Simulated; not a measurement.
## Polymorphs of ZrSc3F2

Theory: DFT PBE, scalar-relativistic, plane waves, PAW. Settings: cutoff 420 eV, Γ-centred meshes spaced at most about 0.3 Å⁻¹, and about 0.25 Å⁻¹ or finer for metals (2π included), Gaussian smearing. Spin is collinear in cells that carry moments; the others ran without spin or lost their moments.

Energies over the elements count from the elements' standard structures at the same level (F₂ as a molecule), with no fitted energy shifts.

All energies are static (0 K, no zero-point motion). Only the structures computed here compete, so a lower one can exist. In P4mm at 18.3 Å³/atom, P4mm at 17.6 Å³/atom, Pmmm, P6/mmm at 34.1 Å³/atom an odd number of electrons in the primitive cell allows no gap without spin; a larger cell or a magnetic state could open one. A magnetic state wasn't ruled out in cells without spin, among them P4mm at 18.3 Å³/atom, P4mm at 17.6 Å³/atom, Pmmm, P6/mmm at 34.1 Å³/atom. The magnetic state reached may not be the lowest.

Invented guesses were relaxed alike, and ends that match in structure, energy and magnetic state were merged. ΔE counts from the first row. Coordination counts F atoms around Sc and Zr (those within 1.25 times the shortest such distance or 1.15 times the sum of covalent radii, 1.27 where that leaves under three; a plus sign parts nearer from farther groups; the shortest distance is added where it exceeds 1.18 times the sum of covalent radii; a slash parts the counts of unlike sites). The ends were matched against large subsets of the Crystallography Open Database and the Materials Project, so a missing match doesn't prove that a structure is unreported.

| # | reached from | type and space group | atoms | Å³/atom | coordination | ΔE (meV/atom) | gap on mesh (eV) | moments | in databases |
| --- | --- | --- | --- | --- | --- | --- | --- | --- | --- |
| 1 | random cell | P4mm (No. 99) | 6 | 18.3 | Zr 4 from 3.9 Å, Sc 4/4 from 3.8 Å | 0 | 0.00 | none | no match |
| 2 | Zr2P3S type (P4mm) | P4mm (No. 99) | 6 | 17.6 | Zr 2, Sc 1/4 | 130 | 0.00 | none | no match |
| 3 | random cell | Pmmm (No. 47) | 6 | 21.5 | Zr 4+8 from 4.3 Å, Sc 4/8 from 4.6 Å | 311 | 0.00 | none | no match |
| 4 | ScCo3B2 type (P6/mmm) | P6/mmm (No. 191) | 6 | 17.5 | Zr 6+12 from 3.8 Å, Sc 4 | 324 | 0.00 | parallel, 0.2 μB | no match |
| 5 | random cell | P6/mmm (No. 191) | 6 | 34.1 | Zr 2, Sc 2/6 from 3.8 Å | 910 | 0.00 | none | no match |

The lowest: Space group P4mm (No. 99), tetragonal, a = 3.700 Å, c = 8.018 Å. Zr is surrounded by 4 Sc at 2.89 Å, 5 Sc at 3.23–3.29 Å and 4 Zr at 3.70 Å; around Sc on its first site lie 4 Zr at 2.89 Å, 5 Sc at 3.21–3.30 Å and 4 Sc at 3.70 Å; around Sc on its second site lie 4 F at 2.27 Å, 1 Zr at 3.23 Å, 4 Sc at 3.30 Å and 8 Sc at 3.70–3.82 Å; Sc on its third site is surrounded by 4 F at 2.36 Å, 1 Sc at 3.21 Å, 4 Zr at 3.29 Å and 8 Sc at 3.70–3.82 Å; around F lie 4 Sc at 2.27–2.36 Å and 4 F at 2.62 Å. Its energy over the elements is −1.51 eV/atom. It lies below the elements, which doesn't yet make it stable against other compounds or structures. An observed structure of this formula, if there is one, may be missing.

Space group P4mm (No. 99). a = 3.700 Å, b = 3.700 Å, c = 8.018 Å, α = 90.00°, β = 90.00°, γ = 90.00°
```tsv
atom	site	symmetry	x	y	z
Zr	1a	4mm	0.0000	0.0000	0.0178
Sc	1b	4mm	0.5000	0.5000	0.1698
Sc	1a	4mm	0.0000	0.0000	0.4212
Sc	1b	4mm	0.5000	0.5000	0.7690
F	2c	2mm.	0.5000	0.0000	0.5862
```

The second: Space group P4mm (No. 99), tetragonal, a = 4.521 Å, c = 5.164 Å. Zr is surrounded by 2 F at 2.54–2.62 Å, 8 Sc at 3.15–3.20 Å and 4 Sc at 3.73 Å; Sc on a site of symmetry 2mm is surrounded by 4 F at 2.30–2.33 Å, 2 Zr at 3.15 Å, 6 Sc at 3.20–3.27 Å, 2 Sc at 3.59 Å and 2 Zr at 3.73 Å; Sc on a site of symmetry 4mm has 1 F at 2.23 Å, 1 F at 2.93 Å, 4 Zr at 3.20 Å, 4 Sc at 3.27 Å and 4 Sc at 3.59 Å; F on its first site is surrounded by 4 Sc at 2.30 Å and 2 Zr at 2.54–2.62 Å; 1 more site not described. Counting F atoms around Sc and Zr, the first has Zr 4 from 3.9 Å, Sc 4/4 from 3.8 Å and the second has Zr 2, Sc 1/4. Cells relaxed within their symmetry can be saddle points.

```
CELL_PARAMETERS angstrom
4.52066 0.00000 0.00000
0.00000 4.52066 0.00000
0.00000 0.00000 5.16395
ATOMIC_POSITIONS crystal
Zr 0.50000 0.50000 0.52367
Sc 0.50000 0.00000 0.94872
Sc 0.00000 0.50000 0.94872
Sc 0.00000 0.00000 0.49003
F 0.50000 0.50000 0.03151
F 0.00000 0.00000 0.05734
```

Some candidate types were left out of the draw beforehand, so a known form may be missing.
